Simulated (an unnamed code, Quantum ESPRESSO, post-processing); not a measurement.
# 1T-SrCl2, 1 layer in a field-effect set-up, part 4 of 7

Aim: where the induced charge goes and how the bands change when 1T-SrCl2, 1 layer is doped by a gate.

Quantum ESPRESSO 7.5; plane-wave DFT, PBE, PseudoDojo norm-conserving pseudopotentials; geometry by the unnamed code with PAW datasets.

So far. Step 3 (SCF with pw.x: neutral sheet, no gate): The run needed 17 iterations to bring the estimated error under 1e-07 Ry. Step 6 (Bands along a path: neutral sheet, no gate): Along this path the valence top lies between K and Γ and the conduction bottom at Γ.

## 7. Ground state: charge -0.0556 e against a gate

gate = .true. adds a charged plate at zgate that balances tot_charge; a barrier (block_1 to block_2, block_height) keeps the electrons off it, and dipfield leaves the far side free of field. Negative tot_charge adds electrons. The total energies that the log prints beside a gate are not used here.

File g1.in:

```
&control
  prefix = 'g1'
  outdir = './out'
  pseudo_dir = './pseudo'
  calculation = 'scf'
  tprnfor = .true.
  tefield = .true.
  dipfield = .true.
  gate = .true.
/
&system
  ibrav = 0
  nat = 3
  ntyp = 2
  ecutwfc = 56
  ecutrho = 224
  occupations = 'smearing'
  smearing = 'fd'
  degauss = 0.004
  edir = 3
  emaxpos = 0.215711
  eopreg = 0.01
  eamp = 0.0
  zgate = 0.227711
  block = .true.
  block_1 = 0.14919
  block_2 = 0.306232
  block_height = 2.0
  tot_charge = -0.0556
  nbnd = 18
/
&electrons
  conv_thr = 1e-07
  mixing_beta = 0.4
  electron_maxstep = 120
  mixing_mode = 'local-TF'
  startingpot = 'file'
/
ATOMIC_SPECIES
  Cl  35.4500  Cl.dojo-sr-pbe-0.4.1-standard.upf
  Sr  87.6200  Sr.dojo-sr-pbe-0.4.1-standard.upf
CELL_PARAMETERS angstrom
  4.44633649874374 0.00000000000000 0.00000000000000
  -2.22316824937187 3.85064036168603 -0.00000000000000
  0.00000000000000 0.00000000000000 25.47084691020000
ATOMIC_POSITIONS crystal
  Cl  0.666666666667 0.333333333333 0.444946819158
  Sr  -0.000000000000 -0.000000000000 0.499999997951
  Cl  0.333333333333 0.666666666667 0.555053182891
K_POINTS automatic
  12 12 1 0 0 0
```

On the command line:

```console
$ cp -r out/g0.save out/g1.save
$ OMP_NUM_THREADS=1 mpirun -n 4 pw.x -nk 4 -in g1.in > g1.out
```

The program printed:

```text
[banner, memory and clock lines left out]
Program PWSCF v.7.5 starts
[citation notice left out]

[...]
Message from routine setup:
[...]
bravais-lattice index     =            0
     lattice parameter (alat)  =       8.4024  a.u.
     unit-cell volume          =    2942.8984 (a.u.)^3
     number of atoms/cell      =            3
     number of atomic types    =            2
     number of electrons       =        24.06
     number of Kohn-Sham states=           18
     kinetic-energy cutoff     =      56.0000  Ry
     charge density cutoff     =     224.0000  Ry
     scf convergence threshold =      1.0E-07
     mixing beta               =       0.4000
     number of iterations used =            8  local-TF  mixing
     Exchange-correlation= PBE
                           (   1   4   3   4   0   0   0)

[...]
PseudoPot. # 1 for Cl read from file:
     ./pseudo/Cl.dojo-sr-pbe-0.4.1-standard.upf
     Pseudo is Norm-conserving + core correction, Zval =  7.0
     Generated using ONCVPSP code by D. R. Hamann
     Using radial grid of 1028 points,  6 beta functions with:
                l(1) =   0
                l(2) =   0
                l(3) =   1
                l(4) =   1
                l(5) =   2
                l(6) =   2

     PseudoPot. # 2 for Sr read from file:
     ./pseudo/Sr.dojo-sr-pbe-0.4.1-standard.upf
     Pseudo is Norm-conserving + core correction, Zval = 10.0
     Generated using ONCVPSP code by D. R. Hamann
     Using radial grid of 1834 points,  6 beta functions with:
                l(1) =   0
                l(2) =   0
                l(3) =   1
                l(4) =   1
                l(5) =   2
                l(6) =   2

     atomic species   valence    mass     pseudopotential
     Cl                7.00    35.45000     Cl( 1.00)
     Sr               10.00    87.62000     Sr( 1.00)

      6 Sym. Ops. (no inversion) found

                                    s                        frac. trans.

      isym =  1     identity

 cryst.   s( 1) = (     1          0          0      )
                  (     0          1          0      )
                  (     0          0          1      )

 cart.    s( 1) = (  1.0000000  0.0000000  0.0000000 )
                  (  0.0000000  1.0000000  0.0000000 )
                  (  0.0000000  0.0000000  1.0000000 )

      isym =  2     120 deg rotation - cryst. axis [0,0,1]

 cryst.   s( 2) = (     0          1          0      )
                  (    -1         -1          0      )
                  (     0          0          1      )

 cart.    s( 2) = ( -0.5000000 -0.8660254  0.0000000 )
                  (  0.8660254 -0.5000000  0.0000000 )
                  (  0.0000000  0.0000000  1.0000000 )

      isym =  3     120 deg rotation - cryst. axis [0,0,-1]

 cryst.   s( 3) = (    -1         -1          0      )
                  (     1          0          0      )
                  (     0          0          1      )

 cart.    s( 3) = ( -0.5000000  0.8660254  0.0000000 )
                  ( -0.8660254 -0.5000000  0.0000000 )
                  (  0.0000000  0.0000000  1.0000000 )

      isym =  4     inv. 180 deg rotation - cart. axis [1,0,0]

 cryst.   s( 4) = (    -1          0          0      )
                  (     1          1          0      )
                  (     0          0          1      )

 cart.    s( 4) = ( -1.0000000  0.0000000  0.0000000 )
                  (  0.0000000  1.0000000  0.0000000 )
                  (  0.0000000  0.0000000  1.0000000 )

      isym =  5     inv. 180 deg rotation - cryst. axis [0,1,0]

 cryst.   s( 5) = (     1          1          0      )
                  (     0         -1          0      )
                  (     0          0          1      )

 cart.    s( 5) = (  0.5000000  0.8660254  0.0000000 )
                  (  0.8660254 -0.5000000  0.0000000 )
                  (  0.0000000  0.0000000  1.0000000 )

      isym =  6     inv. 180 deg rotation - cryst. axis [1,1,0]

 cryst.   s( 6) = (     0         -1          0      )
                  (    -1          0          0      )
                  (     0          0          1      )

 cart.    s( 6) = (  0.5000000 -0.8660254  0.0000000 )
                  ( -0.8660254 -0.5000000  0.0000000 )
                  (  0.0000000  0.0000000  1.0000000 )

[...]
number of k points=    19  Fermi-Dirac smearing, width (Ry)=  0.0040
[...]
Dense  grid:   166195 G-vectors     FFT dimensions: (  45,  45, 240)

     Adding charged plate to compensate the charge of the system - add_gatefield
     see PRB 89, 245406 (2014), works only for 2D systems perpendicular to z
                                i.e. 3rd lattice vector is (0,0,c)

        prefactor of the potential in [Ha a.u.]:    -0.005714
               position of the gate within cell:     0.22771
         ion-gate + gate-gate contribution to the total energy:    -2.587301
                         gate-gate contribution:     0.002549

        Adding potential to prevent charge spilling into region of the gate
        Potential is linearly increased and decreased within the first/last eopreg of block_size
        block_size =  0.15704 in units of unit cell length
        block_height =  2.00000 in Ry

     The initial density is read from file :
     ./out/g1.save/charge-density

     starting charge      24.0000, renormalised to      24.0556

     Adding external electric field

     Computed dipole along edir(3) :
        Elec. dipole         -1.0912 Ry au,         -2.7736 Debye
[...]
[...]
------------------
[...]
negative rho (up, down):  4.093E-03 0.000E+00

[...]
Dipole               -0.4760 Ry au,         -1.2098 Debye
[...]
total energy              =    -136.80336725 Ry
     estimated scf accuracy    <       0.00009908 Ry

     iteration #  6     ecut=    56.00 Ry     beta= 0.40
[...]
[...]
------------------
[...]
negative rho (up, down):  3.175E-03 0.000E+00

[...]
Dipole               -0.4757 Ry au,         -1.2092 Debye
[...]
total energy              =    -136.80336314 Ry
     estimated scf accuracy    <       0.00010159 Ry

[...]
iteration # 10     ecut=    56.00 Ry     beta= 0.40
[...]
[...]
------------------
[...]
negative rho (up, down):  3.092E-04 0.000E+00

[...]
Dipole               -0.5237 Ry au,         -1.3312 Debye
[...]
total energy              =    -136.80330706 Ry
     estimated scf accuracy    <       0.00000306 Ry

     iteration # 11     ecut=    56.00 Ry     beta= 0.40
[...]
[...]
------------------
[...]
negative rho (up, down):  5.831E-05 0.000E+00

[...]
Dipole               -0.5260 Ry au,         -1.3369 Debye
[...]
total energy              =    -136.80330737 Ry
     estimated scf accuracy    <       0.00000035 Ry

     iteration # 12     ecut=    56.00 Ry     beta= 0.40
[...]
[...]
------------------
[...]
negative rho (up, down):  9.070E-05 0.000E+00

[...]
Dipole               -0.5255 Ry au,         -1.3357 Debye
[...]
total energy              =    -136.80330701 Ry
     estimated scf accuracy    <       0.00000341 Ry

     iteration # 13     ecut=    56.00 Ry     beta= 0.40
[...]
[...]
------------------
[...]
Dipole               -0.5268 Ry au,         -1.3390 Debye
[...]
End of self-consistent calculation

          k = 0.0000 0.0000 0.0000 ( 20677 PWs)   bands (ev):

   -38.0467 -20.2846 -20.0127 -20.0127 -18.1861 -17.6462  -6.9425  -6.7124
    -6.7124  -5.8945  -5.8945  -5.8421  -0.0460   1.1942   1.1942   1.3481
     2.0335   2.3429

     occupation numbers
     1.0000   1.0000   1.0000   1.0000   1.0000   1.0000   1.0000   1.0000
     1.0000   1.0000   1.0000   1.0000   0.9258   0.0000   0.0000   0.0000
     0.0000   0.0000

          k = 0.0000 0.0962 0.0000 ( 20747 PWs)   bands (ev):

   -38.0462 -20.2746 -20.0460 -20.0153 -18.1470 -17.6618  -6.9263  -6.7319
    -6.6975  -5.9614  -5.9151  -5.8143   0.0920   1.0871   1.2736   1.3850
     2.0194   2.4065

     occupation numbers
     1.0000   1.0000   1.0000   1.0000   1.0000   1.0000   1.0000   1.0000
     1.0000   1.0000   1.0000   1.0000   0.4972   0.0000   0.0000   0.0000
     0.0000   0.0000

[...]
the Fermi energy is     0.0914 ev

!    total energy              =    -136.80330742 Ry
     estimated scf accuracy    <       0.00000006 Ry
     smearing contrib. (-TS)   =      -0.00027890 Ry
     internal energy E=F+TS    =    -136.80302853 Ry

     The total energy is F=E-TS. E is the sum of the following terms:
     one-electron contribution =    -697.03648137 Ry
     hartree contribution      =     350.53608069 Ry
     xc contribution           =     -34.81918000 Ry
     ewald contribution        =     247.10266841 Ry
     electric field correction =       0.00118502 Ry
     gate field correction     =      -2.58730127 Ry

     convergence has been achieved in  13 iterations

     Forces acting on atoms (cartesian axes, Ry/au):

     atom    1 type  1   force =     0.00000000    0.00000000   -0.00510169
     atom    2 type  2   force =     0.00000000    0.00000000    0.00672385
     atom    3 type  1   force =    -0.00000000   -0.00000000   -0.00162216
     The non-local contrib.  to forces
     atom    1 type  1   force =     0.00000000   -0.00000000    0.06315799
     atom    2 type  2   force =     0.00000000    0.00000000    0.00191382
     atom    3 type  1   force =     0.00000000    0.00000000   -0.08617295
     The ionic contribution  to forces
     atom    1 type  1   force =    -0.00000000    0.00000000  -17.07236483
     atom    2 type  2   force =     0.00000000   -0.00000000   -0.00000051
     atom    3 type  1   force =     0.00000000   -0.00000000   17.07236534
     The local contribution  to forces
     atom    1 type  1   force =    -0.00000000    0.00000000   16.92931590
     atom    2 type  2   force =     0.00000000    0.00000000   -0.09158410
     atom    3 type  1   force =     0.00000000   -0.00000000  -17.04930956
     The core correction contribution to forces
     atom    1 type  1   force =     0.00000000   -0.00000000   -0.00183587
     atom    2 type  2   force =     0.00000000    0.00000000   -0.00040200
     atom    3 type  1   force =    -0.00000000    0.00000000    0.00283974
     The Hubbard contrib.    to forces
     atom    1 type  1   force =     0.00000000    0.00000000    0.00000000
     atom    2 type  2   force =     0.00000000    0.00000000    0.00000000
     atom    3 type  1   force =     0.00000000    0.00000000    0.00000000
     The SCF correction term to forces
     atom    1 type  1   force =    -0.00000000   -0.00000000   -0.00025878
     atom    2 type  2   force =    -0.00000000    0.00000000   -0.00038943
     atom    3 type  1   force =     0.00000000    0.00000000   -0.00061325

     Gate contribution to forces:
     atom    1 type  1   force =    -0.00000000    0.00000000    0.04523807
     atom    2 type  2   force =    -0.00000000    0.00000000    0.05204340
     atom    3 type  1   force =    -0.00000000    0.00000000    0.02762269

     Total force =     0.008595     Total SCF correction =     0.000771

[...]
```

Read from the output:

- Fermi energy: 0.0914 eV

The run needed 13 iterations to bring the estimated error under 1e-07 Ry.

## 8. Density by pp.x

File g1.rho.in:

```
&inputpp
  prefix = 'g1'
  outdir = './out'
  filplot = 'g1.rho.dat'
  plot_num = 0
/
```

On the command line:

```console
$ OMP_NUM_THREADS=1 mpirun -n 4 pp.x -in g1.rho.in > g1.rho.out
```

Numbers from this step:

```
electrons by integration : 24.06 e
```

The density integrates to 24.056 electrons, as the 24.06 of the input ask.

## 9. Potential by pp.x

The potential should show the barrier, the kink at the plate, the step of the dipole correction and a flat far side.

File g1.pot.in:

```
&inputpp
  prefix = 'g1'
  outdir = './out'
  filplot = 'g1.pot.dat'
  plot_num = 11
/
```

On the command line:

```console
$ OMP_NUM_THREADS=1 mpirun -n 4 pp.x -in g1.pot.in > g1.pot.out
```

The program printed:

```text
[banner, memory and clock lines left out]
Program POST-PROC v.7.5 starts
[citation notice left out]

[...]
./out/g1.save/

[...]
Calling punch_plot, plot_num =  11

     Adding external electric field

     Computed dipole along edir(3) :
        Dipole               -0.5268 Ry au,         -1.3390 Debye
        Dipole field         -0.0022 Ry au,

        Potential amp.        0.2144 Ry
        Total length         47.6516 bohr

     Writing data to file  g1.pot.dat
     Message from routine chdens:
     namelist plot not found or invalid, exiting
```

Electrostatic potential energy of an electron, with the sawtooth; zero at the Fermi level. Potential energy, planar mean against z:

```
z (Å)  potential energy, planar mean (eV)
    0                                2.33
    1                                2.33
    2                                2.33
    3                                2.33
    4                                23.7
    5                                29.5
    6                                26.7
    7                                27.3
    8                               0.674
    9                                1.24
   10                                1.40
   11                               -5.82
   12                               -6.55
   13                               -13.3
   14                               -9.21
   15                               0.624
   16                                2.25
   17                                2.32
   18                                2.33
   19                                2.33
   20                                2.33
   21                                2.33
   22                                2.33
   23                                2.33
   24                                2.33
   25                                2.33
```

## 10. Induced charge

Planar mean against z:

```
z (Å)  planar mean (e/Å³)
    6             -5.3e-8
    7             -8.4e-7
    8              4.1e-5
    9              3.5e-4
   10             0.00133
   11             0.00105
   12             -1.5e-4
   13             -8.3e-6
   14              3.4e-4
   15             -1.9e-5
   16              9.2e-5
   17              4.3e-5
   18              1.1e-5
   19              2.6e-6
   20              5.7e-7
   21              1.2e-7
```

Table of running integral, electrons below z by z:

```
z (Å)  running integral, electrons below z (e/Å²)
    6                                     -2.0e-8
    7                                     -3.7e-7
    8                                      9.5e-6
    9                                      1.9e-4
   10                                     0.00101
   11                                     0.00250
   12                                     0.00297
   13                                     0.00280
   14                                     0.00297
   15                                     0.00309
   16                                     0.00315
   17                                     0.00322
   18                                     0.00324
   19                                     0.00325
   20                                     0.00325
   21                                     0.00325
   22                                     0.00325
   23                                     0.00325
   24                                     0.00325
   25                                     0.00325
```

(Continued in part 5 of 7.)

[Logs are printed without paths, hosts, clocks, repeated set-up lines and the standing remarks that a program may print on its own settings, such as how far it seeks lower states.]

[Hosts, paths, dates, database ids (printed as entryN), source tags and the programs' standing remarks are cut or masked in the printed files.]

[Maps of the electrostatic potential energy from the unnamed code leave out the sawtooth potential of an applied field or a dipole correction, so their vacuum need not be flat; planar profiles and work functions include it.]
